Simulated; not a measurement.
Method: DFT PBE, scalar-relativistic, plane waves, PAW. Settings: cutoff 420 eV, Γ-centred meshes spaced at most about 0.3 Å⁻¹, and about 0.25 Å⁻¹ or finer for metals (2π included), Gaussian smearing. No spin polarisation.

These are static total energies at zero pressure.

Two relaxed structures of Hf2Ti3N5:

A.

```cif
data_structure
_symmetry_space_group_name_H-M 'I4/mmm'
_symmetry_Int_Tables_number 139
_cell_length_a 3.1094
_cell_length_b 3.1094
_cell_length_c 21.9119
_cell_angle_alpha 90.000
_cell_angle_beta 90.000
_cell_angle_gamma 90.000
_cell_volume 211.86
loop_
_atom_site_label
_atom_site_type_symbol
_atom_site_symmetry_multiplicity
_atom_site_Wyckoff_symbol
_atom_site_fract_x
_atom_site_fract_y
_atom_site_fract_z
_atom_site_occupancy
Hf1 Hf 4 e 0.00000 0.00000 0.19481 1
Ti1 Ti 2 a 0.00000 0.00000 0.00000 1
Ti2 Ti 4 e 0.50000 0.50000 0.09352 1
N1 N 4 e 0.00000 0.00000 0.09582 1
N2 N 4 e 0.50000 0.50000 0.19769 1
N3 N 2 b 0.50000 0.50000 0.00000 1
```

B.

```cif
data_structure
_symmetry_space_group_name_H-M 'R-3m:H'
_symmetry_Int_Tables_number 166
_cell_length_a 3.1101
_cell_length_b 3.1101
_cell_length_c 37.6500
_cell_angle_alpha 90.000
_cell_angle_beta 90.000
_cell_angle_gamma 120.000
_cell_volume 315.39
loop_
_atom_site_label
_atom_site_type_symbol
_atom_site_symmetry_multiplicity
_atom_site_Wyckoff_symbol
_atom_site_fract_x
_atom_site_fract_y
_atom_site_fract_z
_atom_site_occupancy
Hf1 Hf 6 c 0.00000 0.00000 0.09938 1
Ti1 Ti 6 c 0.66667 0.33333 0.03092 1
Ti2 Ti 3 b 0.33333 0.66667 0.16667 1
N1 N 6 c 0.33333 0.66667 0.06427 1
N2 N 3 a 0.00000 0.00000 0.00000 1
N3 N 6 c 0.00000 0.00000 0.19914 1
```

Task: Which arrangement of the elements on these sites is preferred, and by what margin?

Result: They are level within the accuracy (5 meV/atom apart, with B the lower in these runs). The two share one framework of sites and differ in which element sits where. A has Hf and Ti ordered on rock salt sites, space group I4/mmm (No. 139), 10.6 Å³/atom and no gap on its mesh; B has Hf and Ti ordered on rock salt sites, space group R-3m (No. 166), 10.5 Å³/atom and no gap. Counting N atoms around Hf and Ti (those within 1.25 times the shortest such distance or 1.15 times the sum of covalent radii, 1.27 where that leaves under three), A and B both have Hf 6, Ti 6. Both come from invented guesses.

For metals, differences of a few meV/atom aren't resolved. Spin–orbit coupling, which can matter for Hf, is left out. Cells relaxed within their symmetry can be saddle points.
